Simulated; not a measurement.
**ZnS: the cell at several levels of theory**

Cell and atoms of ZnS (database structure) are relaxed in turn with PBE, r2SCAN, PBEsol, LDA and HSE06.

Program: an electronic-structure code. PAW datasets, plane waves, zero pressure. Calculated at 0 K for a non-magnetic cell.

### 1 The cell

The symmetry is P6_3mc (No. 186, hexagonal); a = 3.806 Å, c = 6.238 Å in the conventional setting, 19.56 Å³ an atom. Zn has 4 S at 2.33–2.34 Å; S has 4 Zn at 2.33–2.34 Å.

Coordinates:

Space group P6_3mc (No. 186). a = 3.806 Å, b = 3.806 Å, c = 6.238 Å, α = 90.00°, β = 90.00°, γ = 120.00°
```
atom  site  symmetry       x       y       z
  Zn    2b       3m.  0.3333  0.6667  0.0001
   S    2b       3m.  0.3333  0.6667  0.3749
```

### 2 PBE: cell and atoms

input.yaml reads:

```yaml
crystal:
  lattice:
    - [3.8057964671, 0.0, 0.0]
    - [-1.9028982335, 3.2959164221, 0.0]
    - [0.0, 0.0, 6.23798163]
  atoms:
    - { symbol: Zn, position: [0.33333333, 0.66666667, 0.00013968] }
    - { symbol: Zn, position: [0.66666667, 0.33333333, 0.50013968] }
    - { symbol: S, position: [0.33333333, 0.66666667, 0.37486032] }
    - { symbol: S, position: [0.66666667, 0.33333333, 0.87486032] }
kpoints:
  mp_grid: { grid: [12, 12, 4] }
hamiltonian:
  xc: pbe
scf:
  occupations: { method: fermi_dirac, width: 0.02 }
relax:
  f_tol: 0.005
  cell: {}
```

Started as:

```
> dft run input.yaml --threads 2 --pin off --max-ram 29491MiB --backend cpu --events-out ev --progress --plain --runs-dir out
```

After this run come: Relaxing with r2SCAN; Relaxing with PBEsol; Relaxing with LDA; Relaxation with HSE06.

Before running it: what results should come out? Wanted: for each run, a; c; volume; space group; SCF geometries.

As calculated:

| level | a (Å) | c (Å) | volume (Å³/atom) | space group | SCF geometries |
| --- | --- | --- | --- | --- | --- |
| PBE | 3.844 | 6.304 | 20.170 | P6_3mc | 4 |
| r2SCAN | 3.805 | 6.244 | 19.577 | P6_3mc | 4 |
| PBEsol | 3.782 | 6.208 | 19.225 | P6_3mc | 6 |
| LDA | 3.738 | 6.143 | 18.585 | P6_3mc | 6 |
| HSE06 | 3.834 | 6.278 | 19.978 | P6_3mc | 4 |

In words: From the start to the first minimum the volume moved by +3.1 %. The volume runs from LDA (least) to PBE (most), a spread of 8.5 %, or 2.8 % in length if all axes shared it alike. A measured c is 6.2576 Å (300 K; a printed reference work, data compilation); the misses are PBE +0.7 %, r2SCAN -0.2 %, PBEsol -0.8 %, LDA -1.8 %, HSE06 +0.3 %. The calculation is for a static lattice, without the thermal expansion and zero-point motion that a measured cell holds. The meshes differ: PBE 12×12×4, r2SCAN 12×12×4, PBEsol 12×12×4, LDA 12×12×4, HSE06 6×6×4.

**Sources of the measured values.**

From a printed reference work, data compilation, for a bulk crystal of ZnS at 300 K: lattice constant c 6.2576 Å.

Wall time of the runs with 4 atoms in the input: PBE relaxation, 17 s on 2 threads; LDA relaxation, 23 s on 2 threads; PBEsol relaxation, 27 s on 2 threads; r2SCAN relaxation, 38 s on 2 threads; HSE06 relaxation, 3 min on one NVIDIA H100 GPU, with 2 threads. They ran on 2 threads of AMD EPYC 7R13 (Zen 3), plus one NVIDIA H100 GPU for one of the runs. Each time covers all that its run computed. The hosts were shared with other jobs. The program was a development build.
